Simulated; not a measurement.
Level: r2SCAN, no spin polarisation; 500 eV; 3×5×3 (shifted by 0.5, 0, 0.5 steps) mesh; fermi-dirac occupations (width 0.018 eV); the program, fixed geometry.

Computed maps in the lattice plane spanned by a (left to right, 6.41 Å, 19 points from zero) and c (bottom to top, 7.00 Å, 21 points from zero), 90° apart, at height 0.210 along b. The fields are smooth PAW ones with compensation charges, not the true ones near nuclei.

Valence density. Digits on a logarithmic scale: 0 up to 0.03 e/Å³, each further digit a factor of 1.6, 9 from 1.3 e/Å³ up:
```
5445554444445579996
4444443359975556665
4333333389995445544
4433323389995444444
9953333359984333336
9994444444543332349
9995444444333333349
9975556554433333348
5545678875444444434
3345699996555555443
3345799997566776543
3335799997668999653
3334689986679999754
3334567665569999754
3345555544567998654
4456665543456776654
5568976543345666655
5689997543334578986
6689997543334699998
6678986543344699999
6566665443345699998
```

ELF. Ten even steps from '0' (0.01) to '9' (0.67):
```
3556789710004423432
4444565105520532223
3222232045460254444
0001121045461144420
5510133015640122201
4550355400000111006
3350466653122222006
6621653344433334204
1105433322344567610
0155235532356678862
3454248952365556785
2343247742564113575
2233234432652001565
2235422224752002564
3467764334654225674
4666678643466667764
6654457852257764323
6641136852245423322
4641036863344235642
3654357974454247963
3655569963355236753
```

**Question.** The cell is MgNiGe. Which atoms lie within 0.2 Å of this plane, and where (fractions of a and c)?

**Answer.** Mg at (0.02, 0.68), Mg at (0.51, 0.83), Ni at (0.34, 0.46), Ni at (0.83, 0.04), Ge at (0.72, 0.36). The whole cell:
```
Mg Ni Ge
1.0
     6.40822    0.02509   -0.01174
     0.01578    4.04222    0.03060
    -0.01259    0.05218    7.00352
Mg Ni Ge
4 4 4
Cartesian
  0.1340 0.8857 4.7729
  3.1925 3.1773 1.2292
  3.2826 1.0919 5.8046
  0.0823 2.9138 2.1685
  2.1951 1.0052 3.2364
  0.4734 3.0004 6.5011
  5.3466 1.0034 0.2799
  4.2395 3.2822 3.9286
  1.2810 1.2914 0.8103
  1.6594 3.2797 4.3315
  4.5869 1.0316 2.5409
  4.8329 3.0004 6.0168
```

Origin: a strained cell with displaced atoms, so it need not be a known compound. Caveats: no spin polarisation, so a magnetic state may lie lower; the k mesh is coarse if the cell is a metal; atoms or cell far from equilibrium.

Cost: the run behind this (12 atoms in its input) needed 50 s of wall time on 2 threads (processor not recorded). The program was a development build.
